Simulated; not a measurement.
## From PBEsol to G0W0: AlGaAs2 (zincblende [001] superlattice) (Pmm2)

Wanted: the gap of AlGaAs2 (zincblende [001] superlattice) (Pmm2) with a many-body correction, and the time that it takes.

Main program and level: unnamed code; PBEsol, then G0W0 on it, plane waves, PAW.

The structure was built from a prototype and need not be the compound's stable phase.

## 1. Set-up

Symmetry: P-4m2, No. 115, tetragonal system. Conventional cell: a = 4.000 Å, b = 4.000 Å, c = 5.657 Å, α = 90.00°, β = 90.00°, γ = 90.00°. Nearest to Ga lie 4 As at 2.45 Å. Nearest to As lie 2 Ga at 2.45 Å and 2 Al at 2.45 Å. Nearest to Al lie 4 As at 2.45 Å. It derives from GaAs. Farther neighbours are not listed. That group holds within 0.01 Å; judged at 0.001 Å it is Pmm2 (No. 25).

The start is a generated structure, not a measured one. The default PAW set here is soft_1. Its files were made with PBE; for other functionals the partial waves and projectors stay those of PBE.

## 2. Relaxing the structure

The structure is relaxed first.

This step: DFT, PBEsol, plane waves, PAW.

File input.yaml:

```yaml
crystal:
  lattice:
    - [4.0002798379, 0.0, 0.0]
    - [0.0, 4.0002798379, 0.0]
    - [0.0, 0.0, 5.6572522277]
  atoms:
    - { symbol: Ga, position: [0.0, 0.0, 0.1251568783] }
    - { symbol: As, position: [0.5, 0.0, 0.3748431217] }
    - { symbol: Al, position: [0.5, 0.5, 0.6245293652] }
    - { symbol: As, position: [0.0, 0.5, 0.8748431217] }
kpoints:
  mp_grid: { grid: [6, 6, 4] }
hamiltonian:
  xc: pbesol
  pseudopotentials: { kind: paw, paw: { folder: "./paw" } }
scf:
  occupations: { method: fermi_dirac, width: 0.02 }
relax:
  f_tol: 0.015
  max_steps: 100
  cell: {}
```

Command:

```
dft run input.yaml --threads 3 --pin off --max-ram 92160MiB --backend cuda --events-out ev --progress --plain --runs-dir out --devices 1 --max-vram 13GiB
```

Numbers of over 12 decimals in the logs are rounded to 6 here.

The program printed:

```text
Warning: <dir> the record states the generating functional pbe (its physics header spells it `PBE`), which answers neither for hamiltonian.xc's functional nor for the pbesol family's — results may be inconsistent (PPs are generated against a specific XC)
Warning: <dir> the record states the generating functional pbe (its physics header spells it `PBE`), which answers neither for hamiltonian.xc's functional nor for the pbesol family's — results may be inconsistent (PPs are generated against a specific XC)
Warning: <dir> the record states the generating functional pbe (its physics header spells it `PBE`), which answers neither for hamiltonian.xc's functional nor for the pbesol family's — results may be inconsistent (PPs are generated against a specific XC)
GPUs: using 1 of 1 available (devices: 1).
Engine: dft, x86_64-unknown-linux-gnu
Pseudopotentials: kind: paw
Pseudopotential: Ga, paw, valence charge 13, recommended cutoff 420 eV (normal), <dir>
Pseudopotential: As, paw, valence charge 15, recommended cutoff 420 eV (normal), <dir>
Pseudopotential: Al, paw, valence charge 3, recommended cutoff 420 eV (normal), <dir>
Functional definition: PBEsol
  exchange = pbesol_x
  correlation = pbesol_c
device memory: the entry about to start is reckoned to put 1.8 GiB on a device that reports 77.4 GiB free (of which the cap on the GPU budget leaves the run 13.0 GiB)
GPU FFT provider: cuFFT
GPU libraries: cuBLAS 13.8.2, cuFFT 12.4.0, cuSOLVER 12.3.4
Crystal: 4 atoms, lattice volume = 90.529 Å³
Basis set: ecut = 420 eV, 1787 PW (Γ), exchange–correlation on 54×54×80 points (8 copies of the dense FFT grid, shifted against one another)
Bands: 28, of which v1, the nominal top of the filled ones, is band 23 counted from 1 (22 counted from 0)
Symmetry: 4 space group operations
Space group: Pmm2 (ITA 25), of the structure as read, at distance tolerance 4.5e-5 Å
k-points: 48 of 144 (time reversal used)
Non-local potential: Ga, projectors of the file, l = 0: 2, l = 1: 2, l = 2: 3, l = 3: 1
Non-local potential: As, projectors of the file, l = 0: 2, l = 1: 2, l = 2: 3, l = 3: 1
Non-local potential: Al, projectors of the file, l = 0: 2, l = 1: 2, l = 2: 1
PAW form: soft (Blöchl's): semilocal exchange-correlation on the pseudo side does not see the compensation charge
PAW frozen core: Ga, regenerated for the run's functional, and the local potential with it (the file was generated under x = pbe(κ = 0.804, μ = 0.219515), c = pbe(β = 0.066725))
PAW frozen core: As, regenerated for the run's functional, and the local potential with it (the file was generated under x = pbe(κ = 0.804, μ = 0.219515), c = pbe(β = 0.066725))
PAW frozen core: Al, regenerated for the run's functional, and the local potential with it (the file was generated under x = pbe(κ = 0.804, μ = 0.219515), c = pbe(β = 0.066725))
PAW one-centre angular grid: Ga, 590 points (default); XC on 64 Gauss nodes
PAW one-centre angular grid: As, 590 points (default); XC on 64 Gauss nodes
PAW one-centre angular grid: Al, 110 points (default); XC on 64 Gauss nodes
Initial density: superposition of atomic densities (chi_scale 0.1, normalization cell, long waves kept (reshape's long-wave potential 0.01 eV rms))
Initial wavefunctions: pseudopotential atomic-orbital guess
GPU buffer pool allocated for 29160 grid points (all kernels)
GPU transforms: local potential and band sums: pruned to the plane-wave sphere, on 27×27×40
Functional: x = pbesol(κ = 0.804, μ = 0.123457), c = pbesol(β = 0.046)
SCF iter   1: F=—  HF=-13895.583446 eV  |F-HF|=—  |Δ(HF+E_count)|=         —  Δρ=4.18e-2  dr2=1.11e0  ethr=3.10e-3  ⟨swp⟩=6.6  Hψ=6119  notcnv=0
preconditioner: auto → Resta (q_TF=auto, 2.437 Å⁻¹)  ε∞=3.4  [insulator: Δε(μ)=1.174 eV  Ē_g=12.897 eV  σ=0.020 eV  W_gap=1.00  n_scr=20 (ndim 8)  ℏωp=19.9 eV  f_vac=0.000  D(μ)=0.00/eV (n_scr^D=0)  ε∞_Penn≈3.4]
SCF iter   2: F=—  HF=-13895.389072 eV  |F-HF|=—  |Δ(HF+E_count)|=   1.94e-1  Δρ=2.26e-2  dr2=3.65e-1  ethr=2.42e-3  ⟨swp⟩=2.0  Hψ=1920  notcnv=0  defer=47
SCF iter   3: F=—  HF=-13895.297267 eV  |F-HF|=—  |Δ(HF+E_count)|=   9.18e-2  Δρ=3.27e-3  dr2=1.00e-2  ethr=7.94e-4  ⟨swp⟩=2.9  Hψ=2108  notcnv=0  defer=48
SCF iter   4: F=—  HF=-13895.288774 eV  |F-HF|=—  |Δ(HF+E_count)|=   8.49e-3  Δρ=1.88e-3  dr2=2.39e-3  ethr=2.18e-5  ⟨swp⟩=2.8  Hψ=2666  notcnv=0  defer=48
SCF iter   5: F=—  HF=-13895.290325 eV  |F-HF|=—  |Δ(HF+E_count)|=   1.55e-3  Δρ=4.21e-4  dr2=1.90e-4  ethr=5.20e-6  ⟨swp⟩=2.0  Hψ=2111  notcnv=0  defer=48
SCF iter   6: F=—  HF=-13895.290262 eV  |F-HF|=—  |Δ(HF+E_count)|=   6.30e-5  Δρ=1.64e-4  dr2=2.81e-5  ethr=4.13e-7  ⟨swp⟩=2.0  Hψ=2400  notcnv=0  defer=48
SCF iter   7: F=—  HF=-13895.290425 eV  |F-HF|=—  |Δ(HF+E_count)|=   1.63e-4  Δρ=5.62e-5  dr2=1.94e-6  ethr=6.10e-8  ⟨swp⟩=2.0  Hψ=2458  notcnv=0  defer=46
SCF iter   8: F=-13895.290428 eV  HF=-13895.290428 eV  |F-HF|=7.18e-8  |Δ(HF+E_count)|=   3.12e-6  Δρ=7.80e-6  dr2=5.28e-8  ethr=2.17e-10  ⟨swp⟩=3.4  Hψ=5751  notcnv=0
SCF 1 converged in 8 iterations: F = -13895.290428 eV  dr2 = 5.28e-8
  greatest PAW one-centre occupation: 0.999 electrons in one spin orbital (limit 2), on the As atom at site 3 (counted from 0), in its partial waves of l = 2
relax step   1: F+E_penalty+E_count = -13895.29042815 eV  Δ(F+E_penalty+E_count) = +0.000e0 eV  max|allowed force component| = 2.565e-2 eV/Å  Δτ_max = 0.0000 Å  P = +0.401 GPa  Ω = 90.529 Å³  (8 SCF iters, dr2 threshold 1.00e-7 eV, accepted)
[...]
relax step   2: F+E_penalty+E_count = -13895.29120703 eV  Δ(F+E_penalty+E_count) = -7.789e-4 eV  max|allowed force component| = 5.165e-3 eV/Å  Δτ_max = 0.0021 Å  P = +0.048 GPa  Ω = 90.974 Å³  energy of the carried Pulay correction = -6.599e-5 eV  (4 SCF iters, dr2 threshold 4.00e-7 eV, accepted)
[...]
relax step   3: F+E_penalty+E_count = -13895.29120910 eV  Δ(F+E_penalty+E_count) = -2.070e-6 eV  max|allowed force component| = 2.072e-3 eV/Å  Δτ_max = 0.0005 Å  P = -0.001 GPa  Ω = 91.037 Å³  energy of the carried Pulay correction = -7.535e-5 eV  (5 SCF iters, dr2 threshold 6.26e-9 eV, accepted)
[...]
relax step   4: F+E_penalty+E_count = -13895.29128375 eV  Δ(F+E_penalty+E_count) = -7.465e-5 eV  max|allowed force component| = 2.071e-3 eV/Å  Δτ_max = 0.0000 Å  P = -0.001 GPa  Ω = 91.037 Å³  stress off target by 1.45e-3 GPa  SCF on the basis re-selected at this cell (its energy is not comparable with the rows above)  (6 SCF iters)
basis re-selected at this cell: Δ(F+E_penalty+E_count) = -7.465e-5 eV, ΔP = +0.001 GPa vs the last step (what re-selecting the basis moved, of the pressure what is left beyond the Pulay correction that the steps carried, after the strain that the cell walked since its last selection, with what the two solves' SCF thresholds leave and, on support functions, any second-order correction that the steps lacked; it is no m [...]
SCF converged after 6 iterations
Free energy (F): -13895.291284 eV
Harris-Foulkes:  -13895.291284 eV  (|F-HF|=1.09e-11)
Internal energy: -13895.291284 eV  (E = F + TS)
E sigma→0 (E₀):  -13895.291284 eV
Fermi energy:    7.333216 eV
--- Per-component energies (eV) ---
  E_band       = -606.378884
  E_kinetic    = 330.454688
  E_local      = -6341.952844  (includes V_loc(G=0)·N_el)
  E_nonlocal   = -865.723938
  E_hartree    = 3570.639694
  E_xc         = -240.140066
  E_vxc        = -232.827879  (∫ρ·V_xc dr)
  E_paw        = -6351.431807  (= ΣΔE_a)
  E_vpaw       = -637.608072  (= ΣTr[D̂ρ^β])
  E_aug_tail   = -0.000273  (compensation charges beyond the density's cutoff)
  E_ewald      = -3999.951715
  E_core_change = 2.814979  (= ΣΔE_core)
  E_smearing   = -0.000000  (= −TS)
  E_closure    = -0.000000  (closes the sum)
  Σ components = -13895.291284   (vs F -13895.291284, Δ=0.00e0)
--- Forces (eV/Å), atoms counted from 1 ---
  atom   1  Ga     0.00000000     0.00000000    -0.00207132
  atom   2  As     0.00000000     0.00000000    -0.00059515
  atom   3  Al     0.00000000     0.00000000     0.00172749
  atom   4  As     0.00000000     0.00000000     0.00093903
  max |Σ_I F_I| component: 4.30e-8 eV/Å
--- Stress (GPa, compression-positive) ---
       -0.000353       0.000000       0.000000
        0.000000      -0.001110       0.000000
        0.000000       0.000000      -0.001452
  P = ⅓ Tr σ = -0.0010 GPa (-0.010 kbar)
--- Band table (eV; the first three rows and the last of 48) ---
  k-point 0: bands = [... 19 lower, 4.3995, 6.7970, 6.8270, 6.8272, 7.8386, 8.2348, 8.8970, 10.8074, ... 1 higher]
  k-point 1: bands = [... 19 lower, 4.6338, 5.1850, 6.2559, 6.2560, 8.2820, 9.1685, 9.7818, 10.1304, ... 1 higher]
  k-point 2: bands = [... 19 lower, 5.2060, 5.2066, 5.4190, 5.4197, 8.8007, 9.2032, 10.2598, 10.3351, ... 1 higher]
  k-point 47: bands = [... 19 lower, 3.3854, 3.5635, 3.7458, 3.7459, 11.2443, 11.2452, 11.6433, 12.2532, ... 1 higher]
--- Relaxed structure (3 steps of the walk, 3 accepted, 1 SCFs on fresh bases) ---
  F+E_penalty+E_count = -13895.29128375 eV   max|allowed force component| = 2.071e-3 eV/Å   (the final SCF, on the basis selected at the relaxed cell)
  cell:  # Å, volume = 91.0374 Å³
    - [4.012964, 0.0, 0.0]
    - [0.0, 4.012962, 0.0]
    - [0.0, 0.0, 5.653136]
  atoms:
    - { symbol: Ga, position: [0.0, 0.0, 0.124869] }
    - { symbol: As, position: [0.5, 0.0, 0.375107] }
    - { symbol: Al, position: [0.5, 0.5, 0.624821] }
    - { symbol: As, position: [0.0, 0.5, 0.874575] }
```

Wall time 4.8 s (1 × NVIDIA H100 80GB HBM3 (shared by 6 runs) with 3 threads of AMD EPYC 7R13 (Zen 3), shared host); peak memory 1 GiB; 4.8 s of CPU time.

The steps of the relaxation:

```tsv
step	energy less that of the first step (eV)	largest force component (eV/Å)	pressure (GPa)	volume (Å³)
1	0.0000	0.0256	0.40	90.53
2	-0.0008	0.0052	0.05	90.97
3	-0.0008	0.0021	0.00	91.04
4*	-0.0009	0.0021	0.00	91.04
```

Relaxation steps marked * repeat the geometry before them on a plane-wave basis chosen anew for their cell, so energy and pressure can jump there.

The run keeps the 4 symmetry operations that it works with, so distortions that break them were not tested.

```tsv
cell as run	before	after	change
a (Å)	4.000	4.013	+0.3 %
b (Å)	4.000	4.013	+0.3 %
c (Å)	5.657	5.653	-0.1 %
volume (Å³/atom)	22.63	22.76	+0.6 %
```

The relaxed structure:

```xyz
4
Lattice="4.0130 0.0000 0.0000 0.0000 4.0130 0.0000 0.0000 0.0000 5.6531" Properties=species:S:1:pos:R:3 pbc="T T T"
Ga    0.0000    0.0000    0.7059
As    2.0065    0.0000    2.1205
Al    2.0065    2.0065    3.5322
As    0.0000    2.0065    4.9441
```

The program's warnings for this run: band table not solved further; pseudo functional mismatch.

## 3. Bands along the symmetry lines

Levels along a band path and on the mesh show where this functional puts the band edges.

File input.yaml:

```yaml
crystal:
  lattice:
    - [4.01296371, 0.0, 0.0]
    - [0.0, 4.0129615561, 0.0]
    - [0.0, 0.0, 5.6531360354]
  atoms:
    - { symbol: Ga, position: [0.0, 0.0, 0.124869138] }
    - { symbol: As, position: [0.5, 0.0, 0.3751067991] }
    - { symbol: Al, position: [0.5, 0.5, 0.6248211407] }
    - { symbol: As, position: [0.0, 0.5, 0.8745754091] }
kpoints:
  mp_grid: { grid: [6, 6, 4] }
  band_path:
    path:
      - [[0.0, 0.0, 0.0], [0.5, 0.0, 0.0], [0.5, 0.5, 0.0], [0.0, 0.5, 0.0], [0.0, 0.0, 0.0], [0.0, 0.0, 0.5], [0.5, 0.0, 0.5], [0.5, 0.5, 0.5], [0.0, 0.5, 0.5], [0.0, 0.0, 0.5]]
      - [[0.5, 0.0, 0.0], [0.5, 0.0, 0.5]]
      - [[0.0, 0.5, 0.0], [0.0, 0.5, 0.5]]
      - [[0.5, 0.5, 0.0], [0.5, 0.5, 0.5]]
    npoints: 10
hamiltonian:
  xc: pbesol
  pseudopotentials: { kind: paw, paw: { folder: "./paw" } }
scf:
  occupations: { method: fermi_dirac, width: 0.02 }
  n_extra_bands: 5
output:
  eigenvalues: true
  forces: true
  stress: true
  write_density: true
  write_potential: true
  elf: true
  volumetric_format: npy
```

The program printed:

```text
[...]
GPUs: using 1 of 1 available (devices: 1).
[...]
GPU FFT provider: cuFFT
GPU libraries: cuBLAS 13.8.2, cuFFT 12.4.0, cuSOLVER 12.3.4
Crystal: 4 atoms, lattice volume = 91.037 Å³
Basis set: ecut = 420 eV, 1787 PW (Γ), exchange–correlation on 54×54×80 points (8 copies of the dense FFT grid, shifted against one another)
Bands: 28, of which v1, the nominal top of the filled ones, is band 23 counted from 1 (22 counted from 0)
Symmetry: 4 space group operations
[...]
k-points: 48 of 144 (time reversal used)
[...]
GPU buffer pool allocated for 29160 grid points (all kernels)
[...]
SCF iter   1: F=—  HF=-13895.582314 eV  |F-HF|=—  |Δ(HF+E_count)|=         —  Δρ=4.17e-2  dr2=1.11e0  ethr=3.10e-3  ⟨swp⟩=7.1  Hψ=6030  notcnv=0
[...]
SCF iter   8: F=-13895.291284 eV  HF=-13895.291284 eV  |F-HF|=7.41e-8  |Δ(HF+E_count)|=   2.79e-6  Δρ=8.04e-6  dr2=5.68e-8  ethr=2.17e-10  ⟨swp⟩=9.3  Hψ=10885  notcnv=0
SCF 1 converged in 8 iterations: F = -13895.291284 eV  dr2 = 5.68e-8
[...]
NSCF: frozen V_eff on 124 k-points
SCF converged after 8 iterations
Free energy (F): -13895.291284 eV
[...]
Internal energy: -13895.291284 eV  (E = F + TS)
E sigma→0 (E₀):  -13895.291284 eV
Fermi energy:    7.333174 eV
[...]
--- Forces (eV/Å), atoms counted from 1 ---
  atom   1  Ga     0.00000000     0.00000000    -0.00207070
  atom   2  As     0.00000000     0.00000000    -0.00057021
  atom   3  Al     0.00000000     0.00000000     0.00172754
  atom   4  As     0.00000000     0.00000000     0.00091433
  max |Σ_I F_I| component: 9.54e-7 eV/Å
--- Stress (GPa, compression-positive) ---
       -0.000227       0.000000       0.000000
        0.000000      -0.000982       0.000000
        0.000000       0.000000      -0.001329
  P = ⅓ Tr σ = -0.0008 GPa (-0.008 kbar)
--- Band table (eV; the first three rows and the last of 48) ---
  k-point 0: bands = [... 19 lower, 4.3995, 6.7969, 6.8270, 6.8271, 7.8386, 8.2346, 8.8970, 10.8074, ... 1 higher]
  k-point 1: bands = [... 19 lower, 4.6338, 5.1849, 6.2558, 6.2560, 8.2819, 9.1684, 9.7817, 10.1303, ... 1 higher]
  k-point 2: bands = [... 19 lower, 5.2060, 5.2066, 5.4190, 5.4196, 8.8007, 9.2031, 10.2597, 10.3350, ... 1 higher]
  k-point 47: bands = [... 19 lower, 3.3854, 3.5635, 3.7458, 3.7459, 11.2442, 11.2450, 11.6433, 12.2531, ... 1 higher]
```

Run time: 8.3 s. Hardware: 1 × NVIDIA H100 80GB HBM3 (shared by 6 runs) with 3 threads; peak memory 0.96 GiB; 4.9 s of CPU time.

This step gave:

```
pressure             : -8.46e-4 GPa
filled bands         : 23
gap                  : 1.011 eV
valence top at       : Γ
conduction bottom at : Γ
least direct gap     : 1.011 eV
```

Over mesh and path the gap is 1.011 eV, direct, at k = Γ. The program's warnings for this run: pseudo functional mismatch.

Electronic bands along the path, in eV, zero at the top of the highest nominally filled band:

```tsv
point	band 20	band 21	band 22	band 23	band 24	band 25	band 26	band 27
Γ	-2.43	-0.03	0.00	0.00	1.01	1.41	2.07	3.98
halfway	-2.74	-2.03	-1.20	-0.22	1.97	2.82	4.16	4.41
X	-3.11	-3.10	-1.08	-1.05	2.86	3.13	5.56	5.68
halfway	-2.79	-2.78	-2.27	-2.22	2.55	2.71	3.09	3.77
S	-2.42	-2.40	-2.40	-2.38	1.36	1.36	1.45	2.39
halfway	-2.79	-2.78	-2.27	-2.22	2.55	2.71	3.09	3.77
Y	-3.11	-3.10	-1.08	-1.05	2.86	3.13	5.56	5.68
halfway	-2.74	-2.03	-1.20	-0.22	1.97	2.82	4.16	4.41
Γ	-2.43	-0.03	0.00	0.00	1.01	1.41	2.07	3.98
halfway	-2.19	-1.64	-0.57	-0.57	1.45	2.34	2.95	3.30
Z	-1.62	-1.62	-1.41	-1.41	1.97	2.38	3.43	3.51
halfway	-1.58	-1.46	-1.35	-1.19	2.23	2.90	4.22	4.47
U	-1.02	-1.00	-0.95	-0.91	1.02	1.99	4.46	4.47
halfway	-3.06	-2.87	-1.72	-1.72	3.02	3.69	4.06	4.16
R	-3.44	-3.26	-3.08	-3.08	4.42	4.42	4.82	5.43
halfway	-3.06	-2.86	-1.72	-1.72	3.02	3.69	4.06	4.16
T	-1.02	-1.00	-0.95	-0.91	1.02	1.99	4.46	4.47
halfway	-1.58	-1.46	-1.35	-1.19	2.23	2.90	4.22	4.47
Z	-1.62	-1.62	-1.41	-1.41	1.97	2.38	3.43	3.51
jump to X	-3.11	-3.10	-1.08	-1.05	2.86	3.13	5.56	5.68
halfway	-2.12	-2.02	-1.05	-1.00	2.18	2.82	4.44	4.62
U	-1.02	-1.00	-0.95	-0.91	1.02	1.99	4.46	4.47
jump to Y	-3.11	-3.10	-1.08	-1.05	2.86	3.13	5.56	5.68
halfway	-2.12	-2.02	-1.05	-1.00	2.18	2.82	4.44	4.62
T	-1.02	-1.00	-0.95	-0.91	1.02	1.99	4.46	4.47
jump to S	-2.42	-2.40	-2.40	-2.38	1.36	1.36	1.45	2.39
```

Electrostatic potential energy in the ca plane at fractional y = 0.000, with atoms of Ga and As within 0.2 Å of it. With pseudopotentials it is smooth inside the atoms' cores, unlike the true potential.

Ten even steps from '0' (-9 eV) to '9' (37 eV), each cell a mean:
```
3896123444444431
1231133334444432
2212211233444443
3332001013444444
4331057302344444
4431079402344444
3331023103344444
3222100023444443
1111222334444433
1674133344444432
4997123444444431
```
Columns run along c (5.7 Å; values clipped at the 3rd and 97th percentile), rows up along a (4.0 Å). Atoms in or near the plane, at fractional coordinates: Ga at (0.12, 0.00), As at (0.38, 0.50).

ELF in the ca plane at fractional y = 0.000, with atoms of Ga and As within 0.2 Å of it. It is the smooth field of the valence electrons, not physical close to the nuclei.

Ten even steps from '0' (0.01) to '9' (0.75), each cell a mean:
```
2001343100000133
3223577531000123
2346998764100012
2479976777410000
1378721478620000
0378610378620000
1379843587510000
2358997775200001
3334798642000012
2102355310000123
1010232100000133
```
Columns run along c (5.7 Å), rows up along a (4.0 Å). Atoms in or near the plane, at fractional coordinates: Ga at (0.12, 0.00), As at (0.38, 0.50).

(Part 1 of 2 ends here.)

[Paths, hosts, dates, memory and timing lines, banners, echoed tables and standing remarks are left out of the program output.]

[Logs are printed without paths, hosts, clocks, repeated set-up lines and the standing remarks that a program may print on its own settings, such as how far it seeks lower states.]

[Runs of the session that timed out or met a known fault of the program may be left out.]

[Cells called generated may have been cut or substituted from an entry of the Crystallography Open Database or the Materials Project.]

[Hosts, paths, dates, database ids (printed as entryN), source tags and the programs' standing remarks are cut or masked in the printed files.]

[Where an RPA ε∞ is given, it is that of the G0W0 mesh and is not shown converged in it. Names of k-points follow the symmetry that the program found, which can be lower than the space group named. Band edges on a path are those of the sampled points; other points can move an edge, and change direct to indirect where valleys lie close.]

[Hybrid gaps are those of their k-mesh and are not shown converged in it.]
